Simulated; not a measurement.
The calculation used an electronic-structure code, DFT PBE, scalar-relativistic, plane waves, PAW. All cells share a 420 eV cutoff and Γ-centred k meshes spaced at most about 0.3 Å⁻¹ (about 0.25 or finer for metals, 2π included). No spin polarisation in the final relaxations.

Temperature and zero-point effects are left out. All come from trial cells, and lower structures may exist.

Task: Order these relaxed structures of Hf5AlN6 by energy, lowest first, with the energy over the lowest of them.
A.

```xyz
12
Lattice="3.1801 0.0000 0.0000 0.0000 3.1801 0.0000 0.0000 0.0000 13.4731" Properties=species:S:1:pos:R:3 pbc="T T T"
Hf    0.0000    0.0000    0.0000
Hf    1.5900    1.5900   11.1470
Hf    0.0000    0.0000    8.9502
Hf    0.0000    0.0000    4.5228
Hf    1.5900    1.5900    2.3260
Al    1.5900    1.5900    6.7365
N     0.0000    0.0000   11.2387
N     1.5900    1.5900    8.7494
N     0.0000    0.0000    6.7365
N     1.5900    1.5900    4.7237
N     0.0000    0.0000    2.2344
N     1.5900    1.5900    0.0000
```

B.

```xyz
12
Lattice="5.4031 0.0000 0.0000 -2.7015 4.6792 0.0000 0.0000 0.0000 5.4133" Properties=species:S:1:pos:R:3 pbc="T T T"
Hf    1.8057    3.1276    2.7067
Hf    1.7916    0.0000    2.7067
Hf   -0.8958    1.5516    2.7067
Hf    0.0000    3.1195    0.0000
Hf    2.7015    1.5597    0.0000
Al    0.0000    0.0000    0.0000
N     0.8737    1.5133    4.0917
N    -1.8278    3.1659    4.0917
N     3.6556    0.0000    4.0917
N     0.8737    1.5133    1.3217
N    -1.8278    3.1659    1.3217
N     3.6556    0.0000    1.3217
```

Result: A (0 meV/atom), B (110 meV/atom). Forms: A Hf and Al ordered on rock salt sites, P4/mmm; B P-62m. Counting N atoms around Al and Hf (those within 1.25 times the shortest such distance or 1.15 times the sum of covalent radii, 1.27 where that leaves under three; a plus sign parts nearer from farther groups): A has Hf 6, Al 2+4; B has Hf 6, Al 6.

Spin–orbit coupling, which can matter for Hf, is left out. Cells relaxed within their symmetry can be saddle points. Some structure types and database cells were kept out of the candidates from the start, so a known form may be missing.

Timing: of two of the runs behind this (PBE cell relaxation; inputs of 12 atoms), the shorter took 13 min of wall time and the longer 24 min, on one thread of Intel Xeon at 2.5 GHz (Skylake/Cascade Lake). Launch command: `dft run input.yaml --threads 1 --pin off --max-ram 2560MiB --backend cpu --events-out ev --progress --plain --runs-dir out`. The hosts were shared, and the program was a development build.
